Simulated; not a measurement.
Computed with an electronic-structure code, DFT PBE, scalar-relativistic, plane waves, PAW. All cells share a 420 eV cutoff and Γ-centred k meshes spaced about 0.3 Å⁻¹ or finer (0.25 for metals, 2π included). No spin polarisation.

Temperature and zero-point effects are left out.

Compare these two cells of Sc₂BSb₃, each relaxed at this level.

1.

```
CELL_PARAMETERS angstrom
1.94296 1.12177 10.67997
-1.94296 1.12177 10.67997
0.00000 -2.24353 10.67997
ATOMIC_POSITIONS crystal
Sc 0.33058 0.33058 0.33058
Sc 0.55291 0.55291 0.55291
B 0.79189 0.79189 0.79189
Sb 0.94062 0.94062 0.94062
Sb 0.72175 0.72175 0.72175
Sb 0.15061 0.15061 0.15061
```

2.

```
CELL_PARAMETERS angstrom
4.95891 -2.43622 0.00000
4.95891 2.43622 0.00000
-3.97185 0.00000 5.48497
ATOMIC_POSITIONS crystal
Sc 0.50850 0.50850 0.20504
Sc 0.38183 0.38183 0.64341
B 0.23717 0.23717 0.84134
Sb 0.98559 0.98559 0.45482
Sb 0.74113 0.74113 0.76510
Sb 0.14578 0.14578 0.09029
```

Task: Which form is favoured at zero pressure, and by what margin per atom?

Result: They are level within the accuracy (2 meV/atom apart, with cell 1 the lower in these runs). Cell 1 has space group R3m (No. 160), 23.3 Å³/atom and no gap on its mesh; cell 2 has space group Cm (No. 8), 22.1 Å³/atom and no gap. The shortest distance is 2.25 Å (B–Sb) in cell 1 and 2.33 Å (B–Sb) in cell 2. In cell 1, Sc on its first site is surrounded by 6 Sb at 2.89–2.91 Å; B is surrounded by 1 Sb at 2.25 Å and 3 Sb at 2.39 Å; Sb on its first site has 6 Sc at 2.84–2.89 Å; 3 more sites not described. In cell 2, around Sc on its first site lie 1 B at 2.35 Å, 6 Sb at 3.05–3.20 Å, 1 Sc at 3.23 Å and 2 Sb at 3.55 Å; B has 2 Sb at 2.33–2.34 Å, 2 Sc at 2.35–2.47 Å and 2 Sb at 2.50 Å; Sb on its first site has 1 B at 2.33 Å, 5 Sc at 3.05–3.34 Å and 2 Sb at 3.24 Å; 3 more sites not described. Both come from trial cells of a structure search, whose lowest cell (P3m1, 23.0 Å³/atom) lies 80 meV/atom below the lower of the two.

The k mesh leaves some 4 meV/atom of noise in the energy of each metallic cell. These runs have no spin–orbit coupling, which can matter for Sb. Trial moments fell under 0.15 μB along the way in R3m and Cm; another start might hold them. Cells relaxed within their symmetry can be saddle points. Some candidate types were left out of the draw beforehand, so a known form may be missing.

Wall time of the runs with 6 atoms in the input, where recorded: PBE single point (2 runs), 19 to 29 s each; PBE cell relaxation (3 runs), 89 s to 3.7 min each. They ran on one thread of AMD EPYC 9R45 (Zen 5). Launch command: `dft run input.yaml --threads 1 --pin off --max-ram 2560MiB --backend cpu --events-out ev --progress --plain --runs-dir out`. This isn't a like-for-like benchmark. The hosts were shared with other jobs. The program was a development build.
